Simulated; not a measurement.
The calculation used DFT PBE, scalar-relativistic, plane waves, PAW. All cells share a 420 eV cutoff and Γ-centred k meshes spaced at most about 0.3 Å⁻¹ (about 0.25 or finer for metals, 2π included). No spin polarisation in the final relaxations.

These are static total energies at zero pressure. All come from trial cells, and lower structures may exist.

Question: Which of these relaxed structures of Nb2B3 is the lowest in energy?
1.

```cif
data_structure
_symmetry_space_group_name_H-M 'Amm2'
_symmetry_Int_Tables_number 38
_cell_length_a 4.5180
_cell_length_b 4.2943
_cell_length_c 5.7091
_cell_angle_alpha 90.000
_cell_angle_beta 90.000
_cell_angle_gamma 90.000
_cell_volume 110.76
loop_
_atom_site_label
_atom_site_type_symbol
_atom_site_symmetry_multiplicity
_atom_site_Wyckoff_symbol
_atom_site_fract_x
_atom_site_fract_y
_atom_site_fract_z
_atom_site_occupancy
Nb1 Nb 2 b 0.50000 0.50000 0.87900 1
Nb2 Nb 2 a 0.00000 0.50000 0.17682 1
B1 B 4 c 0.69572 0.50000 0.52246 1
B2 B 2 a 0.00000 0.50000 0.73292 1
```

2.

```cif
data_structure
_symmetry_space_group_name_H-M 'P-6m2'
_symmetry_Int_Tables_number 187
_cell_length_a 3.7502
_cell_length_b 3.7502
_cell_length_c 4.6879
_cell_angle_alpha 90.000
_cell_angle_beta 90.000
_cell_angle_gamma 120.000
_cell_volume 57.10
loop_
_atom_site_label
_atom_site_type_symbol
_atom_site_symmetry_multiplicity
_atom_site_Wyckoff_symbol
_atom_site_fract_x
_atom_site_fract_y
_atom_site_fract_z
_atom_site_occupancy
Nb1 Nb 1 f 0.66667 0.33333 0.50000 1
Nb2 Nb 1 c 0.33333 0.66667 0.00000 1
B1 B 2 g 0.00000 0.00000 0.68683 1
B2 B 1 e 0.66667 0.33333 0.00000 1
```

Answer: 1. It has space group Amm2 (No. 38); the next, 2, with space group P-6m2 (No. 187), lies 297 meV/atom higher. Counting B atoms around Nb (those within 1.25 times the shortest such distance or 1.15 times the sum of covalent radii; a plus sign parts nearer from farther groups; a slash parts the counts of unlike sites), the lowest has Nb 8/2+7 and the next has Nb 8/3+6. The lowest holds B–B chains (shortest 1.77 Å); the next holds B–B pairs (shortest 1.75 Å).

Cells relaxed within their symmetry can be saddle points. The Amm2 cell of Nb2B3 came from shaking the P-6m2 one. Some candidate types were left out of the draw beforehand, so a known form may be missing.

Timing: of two of the runs behind this (PBE cell relaxation; inputs of 5 atoms), the shorter needed 43 s of wall time and the longer 4.2 min, on one thread of AMD EPYC 7R43 (Zen 3). Launch command: `dft run input.yaml --threads 1 --pin off --max-ram 2560MiB --backend cpu --events-out ev --progress --plain --runs-dir out`. The hosts were shared, and the program was a development build.
